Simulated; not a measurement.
CuI: frozen-core PAW against all-electron methods

```xyz
4
Lattice="4.2881 0.0000 0.0000 -2.1441 3.7136 0.0000 0.0000 0.0000 7.0565" Properties=species:S:1:pos:R:3 pbc="T T T"
Cu    0.0000    2.4758    0.0110
Cu    2.1441    1.2379    3.5392
I     0.0000    2.4758    2.6422
I     2.1441    1.2379    6.1705
```

Atom numbers follow the list: Cu1, Cu2, I3, I4.

The structure comes from a relaxation in the same program, started in the wurtzite type, and has space group P6_3mc. Whether it is a known phase or the ground state wasn't checked.

No spin–orbit coupling, which matters for the heavy atoms here.

Levels of theory: DFT, PBE, PAW with the program's default frozen-core files, scalar-relativistic; DFT, PBE, all-electron PAW with datasets made for the crystal, scalar-relativistic; DFT, PBE, all-electron LAPW, scalar-relativistic.

For PAW: a Γ-centred 10×10×6 k mesh, Fermi–Dirac smearing of 0.08 eV, cutoff 420 eV, no spin polarisation. The crystal-made all-electron datasets (AE datasets) take a cutoff of 220 eV at this cell. LAPW targets a basis error of 1 meV/atom. The runs share mesh, smearing and spin set-up. Plane-wave (PAW) pressures include the program's estimate of the Pulay term.

Stress and pressure are positive in compression.

No spin–orbit coupling: at heavy atoms the gradients can be off by tens of per cent for that reason.

Levels count from the top of the valence band.

```
                            quantity     PAW  AE datasets    LAPW
                      pressure (GPa)   -0.01         0.00    0.01
                       band gap (eV)   1.138        1.138   1.138
      highest filled level at H (eV)  -1.050       -1.049  -1.049
        lowest empty level at H (eV)   3.235        3.236   3.236
      highest filled level at A (eV)  -0.371       -0.371  -0.371
        lowest empty level at A (eV)   2.312        2.313   2.313
      highest filled level at L (eV)  -1.113       -1.113  -1.113
        lowest empty level at L (eV)   2.516        2.516   2.516
field gradient Vzz at I3 (10²¹ V/m²)    1.20         1.21       –
```

Run times: 3 timed runs behind this (inputs of 4 atoms) took 85 s to 4.7 min of wall time each, on one thread (processor not recorded). The program was a development build.
